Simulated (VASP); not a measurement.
# Settings for CClF₃: excited state by fixed occupations

CClF₃, molecule in box, 5 atoms in the cell. PBE, excited states by fixed occupations; PAW potentials F, C, Cl (PBE set). VASP 6.6.1.

Wanted: vertical excitation within 0.03 eV; triplet within 0.03 eV.

Electron moved: highest filled to lowest empty level.

POSCAR:
```
CClF3
1.0
   10.0610000000      0.0000000000      0.0000000000
    0.0000000000     10.7620000000      0.0000000000
    0.0000000000      0.0000000000     10.6840000000
F C Cl
3 1 1
Direct
    0.5430014100      0.4802040400      0.5975327800
    0.3975629400      0.4343309500      0.4577737000
    0.6024370600      0.3856053100      0.4295635600
    0.5215429400      0.4707636900      0.4758566500
    0.5492232700      0.6143946900      0.4024672200
```

The series start from Algorithm at fixed occupations: Damped, LDIAG false; Cutoff (eV): 430; SCF threshold (eV): 1e-5; Vacuum (Å): 8. Each series keeps the choices made before it, and each single choice may use up half of a tolerance. Times cover all steps of a run.

## Algorithm at fixed occupations

| Algorithm at fixed occupations | Vertical excitation (eV) | Triplet (eV) | Time (s) |
|---|---|---|---|
| Damped, LDIAG false | 7.247 | 6.950 | 63 |
| All, LDIAG false | 7.247 | 6.950 | 73 |
| VeryFast, LDIAG false | 7.247 | 6.950 | 94 |
| Normal | 7.247 | 6.950 | 92 |

Chosen: Damped, LDIAG false; no other choice that stays within half of the tolerance saves 30 % of the time.

## Cutoff (eV)

| Cutoff (eV) | Vertical excitation (eV) | Triplet (eV) | Time (s) |
|---|---|---|---|
| 300 | 7.285 | 6.983 | 30 |
| 360 | 7.260 | 6.961 | 39 |
| 430 | 7.247 | 6.950 | 63 |
| 520 | 7.244 | 6.947 | 65 |
| 650 (reference) | 7.243 | 6.946 | 89 |

Chosen: 430, the loosest value from which every tighter one stays within half of the tolerance.

## SCF threshold (eV)

| SCF threshold (eV) | Vertical excitation (eV) | Triplet (eV) |
|---|---|---|
| 0.0001 | 7.247 | 6.950 |
| 1e-5 | 7.247 | 6.950 |
| 1e-6 (reference) | 7.247 | 6.950 |

Chosen: 0.0001.

## Vacuum (Å)

| Vacuum (Å) | Vertical excitation (eV) | Triplet (eV) |
|---|---|---|
| 6 | 7.216 | 6.927 |
| 8 | 7.247 | 6.950 |
| 10 | 7.254 | 6.954 |
| 12 (reference) | 7.256 | 6.956 |

Chosen: 8.

## All choices together

| Input | Vertical excitation (eV) | Triplet (eV) |
|---|---|---|
| fixed occupations from random orbitals, ALGO = Normal, at the starting cutoff and vacuum (naive) | 7.247 | 6.950 |
| chosen settings | 7.247 | 6.950 |
| reference settings throughout | 7.251 | 6.951 |

The tolerance is met.

## The input

INCAR.step1:
```
PREC = Accurate
ENCUT = 430
EDIFF = 1E-4
NELM = 200
ALGO = Normal
ISMEAR = 0
SIGMA = 0.01
LREAL = False
LASPH = True
LMAXMIX = 4
LORBIT = 11
LWAVE = True
LCHARG = False
GGA = PE
ISYM = 0
ISPIN = 2
MAGMOM = 5*0
NBANDS = 24
NUPDOWN = 0
```

INCAR.step2:
```
PREC = Accurate
ENCUT = 430
EDIFF = 1E-4
NELM = 300
ALGO = Damped
ISMEAR = -2
SIGMA = 0.01
LREAL = False
LASPH = True
LMAXMIX = 4
LORBIT = 11
LWAVE = False
LCHARG = False
GGA = PE
ISYM = 0
ISPIN = 2
MAGMOM = 5*0
NBANDS = 24
ISTART = 1
TIME = 0.4
LDIAG = False
FERWE = 16*1 8*0
FERDO = 15*1 1*0 1*1 7*0
```

INCAR.step3, as INCAR.step2 but for:
```
- FERWE = 16*1 8*0
- FERDO = 15*1 1*0 1*1 7*0
+ FERWE = 17*1 7*0
+ FERDO = 15*1 9*0
```

KPOINTS:
```
k-points
0
Gamma
  1 1 1
```

Commands (each step's output is kept before the next begins):
```
cat potpaw_PBE.64/F/POTCAR potpaw_PBE.64/C/POTCAR potpaw_PBE.64/Cl/POTCAR > POTCAR
cp INCAR.step1 INCAR
mpirun -np 4 vasp_gam > vasp.out
cp WAVECAR WAVECAR.0
cp INCAR.step2 INCAR
mpirun -np 4 vasp_gam > vasp.out
cp WAVECAR.0 WAVECAR
cp INCAR.step3 INCAR
mpirun -np 4 vasp_gam > vasp.out
```

The naive input happens to agree within the tolerance here, in 93 s.

Limits: The excited determinant mixes singlet and triplet.

The chosen input took VASP 6.6.1 42 s on 4 cores (Intel Xeon 6975P-C (Granite Rapids)), a shared host.
